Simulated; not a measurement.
# A Ga vacancy in zincblende GaN, 63 atoms, charge −3

All numbers come from an electronic-structure code (PAW, plane waves, no spin–orbit coupling) at the single k point (¼, ¼, ¼) without its symmetry partners. The atoms were relaxed with PBEsol in a fixed cell; other functionals are single points on those atoms unless said otherwise. The valence top and gap of the host come from its small cell on a dense mesh, with the band extrema sought between the mesh points, lined up by the mean potential, PBEsol gap 1.70 eV, HSE06 gap 3.00 eV. The charge correction uses an assumed dielectric constant of 9.7.

Cell: a = 8.996 Å, b = 8.996 Å, c = 8.996 Å, α = 90.00°, β = 90.00°, γ = 90.00°.

Nearest atoms after relaxation, from the placed atom (for vacancies from the middle of the vacant sites): N at 2.07 Å, N at 2.08 Å, N at 2.08 Å, N at 2.08 Å, Ga at 3.12 Å, Ga at 3.13 Å, Ga at 3.13 Å, Ga at 3.13 Å.

Chemical potentials μ are those of reference phases of the elements at zero temperature by the same functional (the usual solids, diamond for C, grey Sn, and the molecules H2, N2, O2, F2, Cl2, Br2 and S8).

```csv
functional,E(defect) − E(host) − Σ nμ + q·E_VBM (eV),monopole (eV),alignment (eV),formation energy at E_F = VBM (eV),moment (μB),"wall time, shared host"
PBEsol,8.17,2.11,0.73,11.01,0 (no spin),5.8 s on NVIDIA GB300 (relaxation)
```

Task: Estimate the formation energy and moment that HSE06 gives on these atoms.

Result: 13.44 eV at E_F = VBM (10.54 eV before the monopole term 2.11 eV and the alignment 0.79 eV), moment 0 (no spin).

Task: How does the monopole term follow by hand for this cubic cell?

Result: q²·α·e²/(4πε₀)/(2εL) with the Madelung constant α = 2.837 and e²/4πε₀ = 14.40 eV·Å: 9 × 2.837 × 14.40 / (2 × 9.7 × 8.996) = 2.11 eV.

HSE06 one-electron levels near the gap (the ten most localised at most), from the host's valence top, not corrected for the charge's images:

```
level (eV)  spin  filling  atoms sharing it  element of the atom with most weight
      0.40  both     2.00               2.6                                     N
      0.66  both     2.00               4.6                                     N
      0.66  both     2.00               4.6                                     N
```

All elements are taken at their own reference at once; growth conditions shift these energies, within the limits that competing phases set.

One k point and a cell of this size can leave errors of several tenths of an eV in such numbers.
